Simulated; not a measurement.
Theory: DFT PBE, scalar-relativistic, plane waves, PAW. All cells share a 420 eV cutoff and Γ-centred k meshes spaced at most about 0.3 Å⁻¹ (2π included). No spin polarisation.

All energies are static (0 K, no zero-point motion).

Compare these two cells of SnGe2O3, each relaxed at this level.

A.

Space group P4mm (No. 99). a = 3.710 Å, b = 3.710 Å, c = 14.216 Å, α = 90.00°, β = 90.00°, γ = 90.00°
```tsv
atom	site	symmetry	x	y	z
Sn	1a	4mm	0.0000	0.0000	0.0841
Sn	1a	4mm	0.0000	0.0000	0.7443
Ge	1a	4mm	0.0000	0.0000	0.4074
Ge	1b	4mm	0.5000	0.5000	0.2657
Ge	1b	4mm	0.5000	0.5000	0.5871
Ge	1b	4mm	0.5000	0.5000	0.9276
O	2c	2mm.	0.0000	0.5000	0.9980
O	2c	2mm.	0.0000	0.5000	0.3358
O	2c	2mm.	0.0000	0.5000	0.6582
```

B.

Space group P4/nmm:1 (No. 129). a = 3.710 Å, b = 3.710 Å, c = 14.368 Å, α = 90.00°, β = 90.00°, γ = 90.00°
```json
{"atom": "Sn", "site": "2c", "symmetry": "4mm", "x": "0.5000", "y": "0.0000", "z": "0.4031"}
{"atom": "Ge", "site": "2c", "symmetry": "4mm", "x": "0.5000", "y": "0.0000", "z": "0.7522"}
{"atom": "Ge", "site": "2c", "symmetry": "4mm", "x": "0.5000", "y": "0.0000", "z": "0.0705"}
{"atom": "O", "site": "4f", "symmetry": "2mm.", "x": "0.0000", "y": "0.0000", "z": "0.6814"}
{"atom": "O", "site": "2a", "symmetry": "-4m2", "x": "0.0000", "y": "0.0000", "z": "0.0000"}
```

Question: Which arrangement of the elements on these sites is preferred, and by what margin?

Answer: A is lower, by 5 meV/atom. The two share one framework of sites and differ in which element sits where. A has space group P4mm (No. 99), 16.3 Å³/atom and a gap of 1.09 eV on its mesh; B has space group P4/nmm (No. 129), 16.5 Å³/atom and a gap of 0.82 eV. Counting O atoms around Ge and Sn (those within 1.25 times the shortest such distance or 1.15 times the sum of covalent radii), A and B both have Sn 4, Ge 4. Both come from invented guesses.

No dispersion correction is applied, so the spacing and binding between layers, chains or molecules are poorly described (P4mm, P4/nmm), and this can change margins and order among such cells. Kohn–Sham gaps at this level usually fall short of measured ones. Cells relaxed within their symmetry can be saddle points.
